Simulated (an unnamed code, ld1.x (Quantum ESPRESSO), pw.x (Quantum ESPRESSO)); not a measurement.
**Equation-of-state test of one PAW potential (Be)**

ld1.x (Quantum ESPRESSO) 7.5 input, shortened:

```
&input
   title='Be', zed=4., rel=1, dft='PBE', iswitch=3,
   config='[He] 2s2 2p0 3d-2'
 /
 &inputp
   pseudotype=3, lpaw=.true., tm=.true., lloc=-1, rcloc=2.20,
   nlcc=.true., rcore=1.26,
   which_augfun='PSQ', rmatch_augfun_nc=.true.
 /
5
2S  1  0   2.00   0.00  1.20  1.65  0.0
2S  1  0   0.00   2.50  1.20  1.65  0.0
2P  2  1   0.00   0.00  2.60  3.30  0.0
2P  2  1   0.00   1.05  2.60  3.30  0.0
3D  3  2  -2.00   0.45  2.05  2.40  0.0
 &test
   configts(1)='2s2 2p0'
 /
```

Crystal test: fcc Be in pw.x 7.5, no spin, 18³ k-points, Fermi–Dirac smearing 0.01 Ry, cutoffs 40/320 Ry. The lattice is a test structure that the element need not adopt, and mesh and smearing are coarse.

pw.x input:

```
&control
  calculation='scf', prefix='x', pseudo_dir='./', outdir='./tmp', tstress=.true., disk_io='none'
/
&system
  ibrav=0, nat=1, ntyp=1, ecutwfc=40, ecutrho=320, nbnd=8,
  occupations='smearing', smearing='fd', degauss=0.01
/
&electrons
  conv_thr=1e-09, mixing_beta=0.4, electron_maxstep=70
/
ATOMIC_SPECIES
Be 1.0 Be.UPF
CELL_PARAMETERS angstrom
  0.00000000 1.58169236 1.58169236
  1.58169236 0.00000000 1.58169236
  1.58169236 1.58169236 0.00000000
ATOMIC_POSITIONS crystal
Be 0.0000 0.0000 0.0000
K_POINTS automatic
18 18 18 0 0 0
```

```bash
pw.x < Be.scf.in > Be.scf.out
```

Q: How does the run end?

A: Failed: no self-consistency to 1e-9 Ry within 70 iterations. The largest radius (3.30 bohr) exceeds half the bond length (2.11 bohr), so the spheres overlap, which is one possible source of error among others. The log shows:

```
Message from routine setup:
     using ibrav=0 with symmetry is DISCOURAGED, use correct ibrav instead
     lattice parameter (alat)  =       4.2270  a.u.
     unit-cell volume          =      53.4063 (a.u.)^3
     number of electrons       =         2.00
     number of Kohn-Sham states=            8
     kinetic-energy cutoff     =      40.0000  Ry
     charge density cutoff     =     320.0000  Ry
     scf convergence threshold =      1.0E-09
     Exchange-correlation= SLA  PW   PBX  PBC
     number of k points=   195  Fermi-Dirac smearing, width (Ry)=  0.0100
     iteration #  1     ecut=    40.00 Ry     beta= 0.40
     total energy              =      -6.71723467 Ry
     estimated scf accuracy    <       0.13020526 Ry
     iteration #  2     ecut=    40.00 Ry     beta= 0.40
     total energy              =      -6.75825511 Ry
     estimated scf accuracy    <       0.05068283 Ry
     iteration #  3     ecut=    40.00 Ry     beta= 0.40
     total energy              =      -6.80592255 Ry
     estimated scf accuracy    <       0.30365517 Ry
     iteration #  4     ecut=    40.00 Ry     beta= 0.40
     total energy              =      -6.78821368 Ry
     estimated scf accuracy    <       0.26555702 Ry
     [... 62 iterations left out ...]
     iteration # 67     ecut=    40.00 Ry     beta= 0.40
     total energy              =      -6.88045063 Ry
     estimated scf accuracy    <      14.25915819 Ry
     iteration # 68     ecut=    40.00 Ry     beta= 0.40
     total energy              =      -6.90583263 Ry
     estimated scf accuracy    <       8.67961132 Ry
     iteration # 69     ecut=    40.00 Ry     beta= 0.40
     total energy              =      -6.82621861 Ry
     estimated scf accuracy    <      22.21751875 Ry
     iteration # 70     ecut=    40.00 Ry     beta= 0.40
     total energy              =      -6.84145354 Ry
     estimated scf accuracy    <       1.35445414 Ry
     convergence NOT achieved after  70 iterations: stopping
     Message from routine punch:
     Nothing written, as per user request (disk_io='none')
```
